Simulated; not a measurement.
CdS (zincblende), relaxed with r2SCAN in a PAW code: the symmetry is F-43m (No. 216, cubic); a = 5.878 Å in the conventional setting, 25.39 Å³ an atom. Cd is surrounded by 4 S at 2.55 Å; S is surrounded by 4 Cd at 2.55 Å. The primitive cell holds 2 atoms in 50.78 Å³. (Simulation; no magnetic order is allowed.)

Computed values: Without spin-orbit coupling PBE's valence top is a threefold level at Γ and the gap is 1.095 eV; with it the level splits into four states above two, Δ₀ = 0.046 eV apart. HSE06 (6×6×6) gives a least gap of 2.11 eV, direct. In PBE's bands the lowest conduction level rises by 0.287 eV from Γ to the point 0.1069 1/Å along Γ–X; the direct gap at Γ is 1.10 eV. r2SCAN's ε∞ is 5.49.

Problem. If the centre of gravity stays and the conduction band doesn't move, what gap follows with spin-orbit coupling?

Solution. The fourfold level rises by Δ₀/3 = 0.015 eV and the twofold one falls by 2Δ₀/3, so E_g ≈ 1.095 − 0.015 = 1.080 eV. The PBE+SOC run gives 1.080 eV, 0.000 eV from the estimate.

Problem. At what wavelength does absorption set in by HSE06, excitons left aside?

Solution. λ = 1239.84 eV nm/E: 588 nm for the least gap. The direct edge lies in the visible range.

Problem. Estimate the electron mass at Γ from the rise of PBE's conduction level.

Solution. A parabola gives m*/mₑ = (ħ²/2mₑ) k²/ΔE = 3.810 × 0.1069²/0.287 = 0.152. The band flattens away from Γ; with E(1 + E/E_g) = ħ²k²/2m* the mass at the edge is 0.152/(1 + 0.287/1.10) = 0.120 (1/E_g is only a rough value for the bending). It is PBE's mass, and a gap that is too small makes it too light.

Problem. What refractive index and reflectivity at normal incidence follow, below the gap and above the phonons?

Solution. n = √5.49 = 2.343; R = ((n − 1)/(n + 1))² = (1.343/3.343)² = 16.1 % a face.

Only the levels marked +SOC include spin-orbit coupling.

The meshes of the hybrids are coarse, so their gaps aren't converged to the digits shown.

Timing: 6 timed runs behind this (inputs of 2 atoms) took 1.7 to 42 s of wall time each (median 6 s), on 2 threads of Arm Neoverse V2. Among them: PBE band structure, 1.7 s; PBE relaxation, 5.8 s; r2SCAN relaxation, 6.2 s; HSE06 single point, 42 s. Launch command: `dft run input.yaml --threads 2 --pin off --max-ram 2211MiB --backend cpu --events-out ev --progress --plain --runs-dir out`. Each time covers all that its run computed. The hosts were shared, and the program was a development build.
